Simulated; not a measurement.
Two states of VO

```xyz
4
Lattice="4.4334 2.2167 2.2167 2.2167 4.4334 2.2167 2.2167 2.2167 4.4334" Properties=species:S:1:pos:R:3 pbc="T T T"
V     0.0000    0.0000    0.0000
V     4.4334    4.4334    4.4334
O     2.2167    2.2167    2.2167
O     6.6501    6.6501    6.6501
```

The numbers come from plane-wave PAW DFT: PBE, 420 eV, 7×7×7 Γ-centred k points, fermi-dirac occupations (width 0.019 eV). Nothing was relaxed.

State A: V1 up, V2 up (collinear spin). State B: V1 down, V2 up (collinear spin).

Q: Compare the two self-consistent states.

A: State B is lower by 137.0 meV an atom at zero smearing; in free energy at this smearing B lies -136.5 meV an atom from A.

```tsv
state	free energy (meV/atom)	largest moment in a small sphere (μB)	net moment (μB/cell)	gap on mesh (eV)	pressure (GPa)	largest force (eV/Å)
A	136.5	2.00	5.16	metal	-11.7	0.00
B	0.0	2.12	0.00	0.38	-12.2	0.00
```

Origin: a known structure type with other elements, at an estimated volume, so it need not be a known compound. Caveats: atoms or cell far from equilibrium; semilocal functionals often miss the gap of such magnets; the k mesh is coarse if the cell is a metal.

Time and hardware: of two timed runs behind this (inputs of 4 atoms), the shorter needed 23 s of wall time and the longer 92 s, on one thread (processor not recorded). The program was a development build.
